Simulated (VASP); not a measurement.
RuCl2:

```
Ru Cl
1.0
     3.13540   -1.92206    0.00000
     3.13540    1.92206    0.00000
    -0.00309    0.00000    4.42157
Ru Cl
1 2
Direct
  0.00000 0.00000 0.00000
  0.68790 0.68790 0.28890
  0.31210 0.31210 0.71110
```

The cell comes from a database or a generator and needn't be the stable form of this composition.

Base run:

- Program: VASP 6.6.1
- Functional: r2SCAN
- Potentials or basis: VASP PAW PBE potentials, release 64 (Ru_pv, Cl)
- Cutoff: 520 eV
- k mesh: 6 × 6 × 4
- Occupations: gaussian, width 0.05 eV
- Spin: collinear spin, ferromagnetic start
- Starting moments: [1.0, 0.0, 0.0] μB

Its results: pressure -0.8 GPa; largest force 2.550 eV/Å.

Question: The run is repeated on the same cell with these changes: further incar settings from ALGO = Normal; EDIFF = 1e-06 to ALGO = Normal; EDIFF = 1e-06; NBANDS = 25; fixed moment from none to 1 μB. What comes out?

Answer: Pressure 2.4 GPa; site moments Ru +0.89; Cl +0.02 μB; largest force 2.138 eV/Å.

Caveats: the PAW data sets were made with another functional, which shifts forces and pressure a little; the total moment is fixed, so each spin has its own Fermi level (some runs).

Cost: of two timed runs behind this (r2SCAN single point; inputs of 3 atoms), the shorter took 4.5 min of wall time and the longer 5.5 min, on one MPI rank of Intel Xeon Platinum 8375C (Ice Lake). Launch command: `mpirun -np 1 vasp_std > vasp.out`. The hosts were shared, so the times are rough.
